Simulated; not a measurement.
**A strain series on Ca2Si (antifluorite): isotropic on every length**

Antifluorite Ca2Si, relaxed with r2SCAN in a plane-wave code, then strained (isotropic on every length; changes of length per length, axes as in the cell below) with the atoms relaxed again within the symmetry that is left. It is cubic, Fm-3m (No. 225); conventional cell a = 7.159 Å, 30.58 Å³ an atom. Around Si lie 8 Ca at 3.10 Å; around Ca lie 4 Si at 3.10 Å. The calculation is spin-unpolarised, and the structure need not be a phase that has been made.

```yaml
crystal:
  lattice:
    - [0.00000, 3.57971, 3.57971]
    - [3.57971, 0.00000, 3.57971]
    - [3.57971, 3.57971, 0.00000]
  atoms:
    - { symbol: Si, position: [0.00000, 0.00000, 0.00000] }
    - { symbol: Ca, position: [0.25000, 0.25000, 0.25000] }
    - { symbol: Ca, position: [0.75000, 0.75000, 0.75000] }
```

Gaps are the least over each mesh (r2SCAN 6×6×6, HSE06 4×4×4 when unstrained) and the special points, which keep their unstrained names; stress is the change from the unstrained cell, compression positive.

```tsv
strain (%)	gap, r2SCAN (eV)	gap, HSE06 (eV)	edges, HSE06	mean stress, r2SCAN (GPa)	energy rise, r2SCAN (meV/atom)
-5.82	0.473	0.753	X	+9.90	135.1
-3.15	0.635	0.909	U → X	+4.52	36.7
0.0	0.778	1.030	L → X	0.00	0.0
+5.19	0.891	1.082	L → X	-4.42	78.1
```

Question: Estimate the row for a strain of -1.5 %.

Answer:
```tsv
strain (%)	gap, r2SCAN (eV)	gap, HSE06 (eV)	edges, HSE06	mean stress, r2SCAN (GPa)	energy rise, r2SCAN (meV/atom)
-1.5	0.718	0.978	U → X	+1.94	8.0
```

With HSE06 the edges change from X (direct) to U → X (indirect) between -5.82 and -3.15 %. With HSE06 the edges change from U → X (indirect) to L → X (indirect) between -1.5 and 0.0 %. With r2SCAN the edges change from X (direct) to U → X (indirect) between -1.5 and 0.0 %. With r2SCAN the edges change from U → X (indirect) to L → X (indirect) between 0.0 and +5.19 %.

The meshes of the hybrids are coarse, so their gaps aren't converged to the digits shown.

Wall-clock times with 3 atoms in the input: r2SCAN single point (5 runs), 1.5 to 15 s each; HSE06 single point (5 runs), 18 s to 3.2 min each. They ran on 2 to 4 threads of Arm Neoverse N1 (where recorded). Launch command of the longest: `dft run input.yaml --threads 2 --pin off --max-ram 2211MiB --backend cpu --events-out ev --progress --plain --runs-dir out`. Each time covers all that its run computed. Some hosts were shared, so the times are rough. The program was a development build.
